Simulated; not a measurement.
Method: DFT PBE, scalar-relativistic, plane waves, PAW. Settings: cutoff 420 eV, Γ-centred meshes spaced at most about 0.3 Å⁻¹, and about 0.25 Å⁻¹ or finer for metals (2π included), Gaussian smearing. No spin polarisation.

Temperature and zero-point effects are left out.

Problem. Order these relaxed structures of Al2B2As by energy, lowest first, with the energy over the lowest of them.
1.

```xyz
5
Lattice="3.5488 0.0000 0.0000 0.0000 3.5488 0.0000 0.0000 0.0000 5.7673" Properties=species:S:1:pos:R:3 pbc="T T T"
Al    0.0000    0.0000    0.0000
Al    1.7744    1.7744    2.8836
B     1.7744    1.7744    5.0004
B     1.7744    1.7744    0.7669
As    0.0000    0.0000    2.8836
```

2.

```xyz
5
Lattice="2.7446 0.0000 0.0000 0.0000 2.7446 0.0000 0.0000 0.0000 9.1128" Properties=species:S:1:pos:R:3 pbc="T T T"
Al    1.3723    1.3723    6.7509
Al    1.3723    1.3723    2.3619
B     0.0000    0.0000    4.5564
B     1.3723    1.3723    4.5564
As    0.0000    0.0000    0.0000
```

3.

```xyz
5
Lattice="3.6327 0.0000 0.0000 -1.8164 3.1460 0.0000 0.0000 0.0000 5.8107" Properties=species:S:1:pos:R:3 pbc="T T T"
Al    0.0000    2.0974    3.7575
Al    1.8164    1.0487    2.0532
B     0.0000    2.0974    1.4713
B     1.8164    1.0487    4.3394
As    0.0000    0.0000    0.0000
```

Solution. 3 (0 meV/atom), 1 (60 meV/atom), 2 (282 meV/atom). Forms: cell 3 P-3m1; cell 1 P4/mmm; cell 2 P4/mmm. Counting As or B atoms around Al (for each partner element, those within 1.25 times its shortest distance or 1.15 times the sum of covalent radii, where it is the nearest in units of that sum or under 1.3; a plus sign parts groups by distance over the sum of covalent radii; the shortest distance is added where it exceeds 1.18 times the sum of covalent radii; a slash parts the counts of unlike sites): cell 3 has Al 7; cell 1 has Al 6/10 from 2.6 Å; cell 2 has Al 1+4. Cell 1 holds B–B pairs (shortest 1.53 Å); cell 2 holds B–B nets (shortest 1.94 Å) (bonds between like non-metal atoms; other contacts aren't counted). All come from invented guesses. Shaken at random and relaxed again, cell 3 falls into a cell with space group Cm (No. 8), 141 meV/atom lower, so it is a saddle point or a shallow minimum. The lowest form computed isn't among them: it has space group Cmmm (No. 65), 12.8 Å³/atom and lies 208 meV/atom below the best shown. Even the lowest of the cells shown lies +0.46 eV/atom against the elements.

Weakly bound directions are ill-defined at this level, which has no dispersion term (P4/mmm at 13.7 Å³/atom), and this can change margins and order among such cells. Cells without such a test can be saddle points. Some types were kept out of the candidates beforehand, so the set may lack a known form.
